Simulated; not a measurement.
A crystal relaxed with r2SCAN in a plane-wave code has space group Pmm2 (No. 25) and a = 3.158 Å, b = 6.318 Å, c = 4.463 Å.

```
atom  site       x       y       z
  Al    1a  0.0000  0.0000  0.0007
  Xx    1c  0.5000  0.0000  0.2365
  Ga    2h  0.5000  0.2472  0.5000
  Xx    2g  0.0000  0.2438  0.7554
  Ga    1b  0.0000  0.5000  0.9993
  Xx    1d  0.5000  0.5000  0.2528
```

The r2SCAN gap is direct at Γ: 2.72 eV. With PBE the gap is 2.26 eV and direct, at Γ. Meshes: r2SCAN 8×4×6, PBE 8×4×6. r2SCAN's ε∞ is 5.1 along all three axes, to this precision.

**Question.** Which element is Xx?
A. Bi
B. Sb
C. As
D. N

**Answer.** D. Xx is N: AlGa₃N₄, ordered on the zincblende lattice (Pmm2) with 8 atoms a cell. Al is surrounded by 4 N at 1.89–1.90 Å; N is surrounded by 2 Al at 1.90 Å and 2 Ga at 1.96 Å; Ga is surrounded by 4 N at 1.94–1.96 Å; N is surrounded by 1 Al at 1.89 Å and 3 Ga at 1.95 Å; Ga is surrounded by 4 N at 1.94–1.95 Å; N is surrounded by 4 Ga at 1.94 Å.

All values are calculated for a non-magnetic cell, which may be hypothetical.

For a response run the program warns that the ground state's bands aren't all converged, so ε∞ carries an extra error.

Time and hardware: 5 timed runs behind this (inputs of 8 atoms) took 13 to 68 s of wall time each (median 47 s), on 2 threads of AMD EPYC 7R13 (Zen 3), plus one NVIDIA H100 GPU for one of the runs. The hosts were shared, and the program was a development build.
